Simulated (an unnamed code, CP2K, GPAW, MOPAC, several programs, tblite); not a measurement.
**BiOCl (PbFCl type) from semi-empirical methods to plane-wave DFT**

BiOCl, PbFCl type, relaxed with r2SCAN+rVV10 in the unnamed code, was computed with several methods. The symmetry is P4/nmm (No. 129, tetragonal); a = 3.887 Å, c = 7.375 Å in the conventional setting, 18.57 Å³ an atom. O has 4 Bi at 2.31 Å and 4 Cl at 3.24 Å; Bi has 4 O at 2.31 Å and 4 Cl at 3.05 Å; Cl has 4 Bi at 3.05 Å and 4 O at 3.24 Å. The structure was generated, not taken from experiment, and needn't be the ground state; spin polarisation is off.

```yaml
crystal:
  lattice:
    - [3.88675, 0.00000, 0.00000]
    - [0.00000, 3.88675, 0.00000]
    - [0.00000, 0.00000, 7.37514]
  atoms:
    - { symbol: O, position: [0.50000, 0.50000, 0.00000] }
    - { symbol: O, position: [0.00000, 0.00000, 0.00000] }
    - { symbol: Bi, position: [0.50000, 0.00000, 0.82998] }
    - { symbol: Bi, position: [0.00000, 0.50000, 0.17002] }
    - { symbol: Cl, position: [0.50000, 0.00000, 0.35083] }
    - { symbol: Cl, position: [0.00000, 0.50000, 0.64917] }
```

Gaps and times are for a single point on this cell; volume and bulk modulus come from each method's own relaxation or energy curve at fixed shape, which is too stiff where a cell has free coordinates or axes. Times are rough, from shared hosts (Arm Neoverse V1), and each method has its own mesh and cell size. A double dagger marks a value from a curve with shape and coordinates held. PM6 (MOPAC), PM7 (MOPAC), GFN1-xTB (tblite), GFN2-xTB (tblite) treat a cluster of cells at its zone centre, which samples few k points: where these miss a band edge, the gap comes out too large for that reason alone. Gaps from k meshes are read at a limited set of points (mesh, symmetry points, PBE's band edges), so each method's own least gap may be somewhat smaller. xTB and the PM methods were fitted mostly to molecules, and can miss a solid's gap by electronvolts. Minimal bases can be far off for gaps. Curves at held shape can't give the bulk modulus of a layered or molecular crystal, so none is listed. GLLB-SC's gap includes the derivative discontinuity. d marks a direct gap, i an indirect one (no mark: not told apart), a dash a value that wasn't computed or didn't pass its checks.

```csv
method,kind,gap (eV),own volume (Å³/atom),bulk modulus (GPa),atoms computed,processor time
light PBE (260 eV and a coarse mesh),light plane-wave,2.59 i,–,–,6,2.1 s
GFN1-xTB (tblite),tight binding,3.66,16.98‡,–,108,–
PBE/SZV (CP2K),small basis,1.93 i,21.29,–,6,–
GFN2-xTB (tblite),tight binding,2.78,17.57‡,–,108,–
PBE,semilocal,2.61 i,–,–,6,7.6 s
PBE/DZVP (CP2K),small basis,2.45 i,20.08,–,6,–
PM6 (MOPAC),semi-empirical,5.74,–,–,108,–
r2SCAN,semilocal,3.02 i,–,–,6,19 s
GLLB-SC (GPAW),model potential,4.43,–,–,6,–
PM7 (MOPAC),semi-empirical,4.02,17.55‡,–,108,–
```

Against r2SCAN (3.02 eV) and with closed or daggered gaps left aside, the nearest gap at the points sampled is that of GFN2-xTB (tblite) (-0.24 eV) and the farthest that of PM6 (MOPAC) (+2.72 eV). r2SCAN is only a yardstick of convenience: semilocal gaps usually lie below measured ones, which GLLB-SC and hybrids aim to mend.

Spin-orbit coupling is left out; in compounds of Pb, Bi, Tl or Hg it can lower a gap by up to about 1 eV, split its edges or invert the bands.
